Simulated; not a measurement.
Bi: single run

Input:

```yaml
crystal:
  lattice:
    - [-2.453185, 2.453185, 2.637777]
    - [2.453185, -2.453185, 2.637777]
    - [2.453185, 2.453185, -2.637777]
  atoms:
    - { symbol: Bi, position: [0.0, 0.0, 0.0] }
  symmetry: { tolerance: 0.0003 }
kpoints:
  mp_grid: { grid: [5, 5, 5], shift: [0, 0, 0] }
magnetization:
  spin_polarized: true
scf:
  occupations: { method: fermi_dirac, width: 0.0139 }
hamiltonian:
  pseudopotentials: { kind: paw }
  xc: r2scan
basis:
  ecutwfc: "200 eV"
output:
  forces: true
  stress: true
  eigenvalues: true
```

The command:

```bash
dft run input.yaml --threads 1 --pin off --max-ram 2560MiB --backend cpu --events-out ev --progress --plain --runs-dir out
```

Origin of the cell: a known structure type with other elements, at an estimated volume, so it need not be a known compound.

Output (shortened):

```
SCF iter   1: F=—  HF=-12398.106101 eV  Δρ=3.20e-2  dr2=6.11e-1  dr2_τ=4.31e-2  dr2_m=3.12e-1  M=2.308 μB ∫|m|=2.308 μB
SCF iter   2: F=—  HF=-12399.544274 eV  Δρ=2.52e-2  dr2=6.64e-1  dr2_τ=3.78e-2  dr2_m=4.41e-2  M=1.416 μB ∫|m|=1.425 μB  defer=2
SCF iter   3: F=—  HF=-12399.559766 eV  Δρ=1.73e-2  dr2=2.96e-1  dr2_τ=2.66e-3  dr2_m=2.60e-2  M=1.345 μB ∫|m|=1.355 μB  defer=22
SCF iter   4: F=—  HF=-12399.650512 eV  Δρ=3.80e-3  dr2=5.97e-3  dr2_τ=1.80e-4  dr2_m=4.59e-3  M=1.112 μB ∫|m|=1.114 μB  defer=22
[… 7 lines left out …]
SCF iter  12: F=—  HF=-12399.756326 eV  Δρ=2.44e-4  dr2=1.64e-4  dr2_τ=1.06e-6  dr2_m=0.00e0  M=0.000 μB ∫|m|=0.000 μB  defer=8
SCF iter  13: F=—  HF=-12399.756303 eV  Δρ=1.04e-4  dr2=3.69e-5  dr2_τ=2.70e-8  dr2_m=0.00e0  M=0.000 μB ∫|m|=0.000 μB  defer=9
SCF iter  14: F=—  HF=-12399.756285 eV  Δρ=2.00e-5  dr2=9.64e-7  dr2_τ=9.09e-9  dr2_m=0.00e0  M=0.000 μB ∫|m|=0.000 μB  defer=9
SCF iter  15: F=-12399.756286 eV  HF=-12399.756286 eV  Δρ=7.66e-7  dr2=1.62e-9  dr2_τ=3.69e-11  dr2_m=0.00e0  M=0.000 μB ∫|m|=0.000 μB
SCF 2 converged in 7 iterations: F = -12399.757022 eV  dr2 = 4.84e-13
The result is that of the SCF that stage 1 started: 0.00074 eV lower in free energy than the state whose close was followed first; 15 iterations were spent on what was left
SCF converged after 7 iterations
Magnetization: 0.0716 μB (7.5358 up, 7.4642 down)
Absolute magnetization: 0.0797 μB (∫|ρ↑−ρ↓|, with the PAW one-centre terms)
Spin contamination: 0.0009 ħ² per cell (⟨S²⟩ above its minimum at these occupations)
Per-site moments (μB) at R_I (Å): [(0.056766, 1.797767)]
Free energy (F): -12399.757022 eV
[… 19 lines left out …]
  E_smearing   = -0.000622  (= −TS)
  Σ components = -12399.757022   (vs F -12399.757022, Δ=0.00e0)
--- Forces (eV/Å), atoms counted from 1 ---
  atom   1  Bi     0.000000     0.000000     0.000000
  max |Σ_I F_I| component: 0.0 eV/Å
--- Stress (GPa, compression-positive) ---
       -7.213519       0.000000      -0.000000
        0.000000      -7.213519       0.000000
       -0.000000      -0.000000      -6.430582
  P = ⅓ Tr σ = -6.9525 GPa (-69.525 kbar)
```

Caveats: no spin-orbit coupling, though heavy elements are present; settings drawn outside the advised range, so the result may not be the system's; spin is on but no moment was typed; the cutoff lies below the datasets' advice; the electronic state may be unstable; the k mesh is coarse if the cell is a metal.

The run took 5.2 s on 1 thread of Intel(R) Xeon(R) 6975P-C (Granite Rapids), with other jobs on the host, peak memory 0.36 GiB, from the program's own first density.
